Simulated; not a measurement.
# PbZrO3 (cubic perovskite): zone-centre phonons and dielectric response

Perturbation theory with PBEsol in a plane-wave code on the PBEsol cell, ground state and force constants on a 6×6×6 mesh. Calculated for a static, non-magnetic cell.

The symmetry is Pm-3m (No. 221, cubic); a = 4.141 Å in the conventional setting, 14.20 Å³ an atom. Around Pb lie 12 O at 2.93 Å; around Zr lie 6 O at 2.07 Å; around O lie 2 Zr at 2.07 Å and 4 Pb at 2.93 Å.

```yaml
crystal:
  lattice:
    - [4.14129, 0.00000, 0.00000]
    - [0.00000, 4.14129, 0.00000]
    - [0.00000, 0.00000, 4.14129]
  atoms:
    - { symbol: Pb, position: [0.00000, 0.00000, 0.00000] }
    - { symbol: Zr, position: [0.50000, 0.50000, 0.50000] }
    - { symbol: O, position: [0.50000, 0.50000, 0.00000] }
    - { symbol: O, position: [0.50000, 0.00000, 0.50000] }
    - { symbol: O, position: [0.00000, 0.50000, 0.50000] }
```

Optical modes without the longitudinal term (negative means imaginary):
```
ω (cm⁻¹)  degeneracy  IR intensity, summed over the level ((D/Å)²/amu)
    -135           3                                             76.39
      69           3                                              0.00
     154           3                                             36.20
     550           3                                             75.65
```

One optical level at Γ is imaginary (135i cm⁻¹, printed negative), so this structure is unstable at this level. The program warns that the force constants, and all that is formed from them, aren't settled on this k mesh. Of the real levels 2 are infrared active, the strongest at 550 cm⁻¹.

The electronic dielectric tensor ε∞ is 6.96 in all directions. Born charges, averaged over directions: Pb +3.92, Zr +5.92, O -3.28 e.

For comparison, on the r2SCAN cell the mean ε∞ is 6.17 with r2SCAN (ground state on 6×6×6; least gap 2.85 eV), 6.81 with PBE (ground state on 6×6×6; least gap 2.39 eV).

Spin-orbit coupling is left out; in compounds of Pb, Bi, Tl or Hg it can lower a gap by up to about 1 eV, split its edges or invert the bands.

Cost: 8 timed runs behind this took 0.8 to 18 s of wall time each (median 4.2 s), on 4 threads of Intel Xeon 6975P-C (Granite Rapids). For example: PBE band structure (5 atoms), 0.8 s; r2SCAN single point (5 atoms), 1.1 s; PBEsol relaxation (5 atoms), 2.9 s; r2SCAN relaxation (5 atoms), 4.2 s; PBE relaxation (5 atoms), 4.2 s; PBEsol phonon run, 18 s. Launch command: `dft run input.yaml --threads 4 --pin off --max-ram 7372MiB --backend cpu --events-out ev --progress --plain --runs-dir out`. Each time covers all that its run computed. The hosts were shared, and the program was a development build.
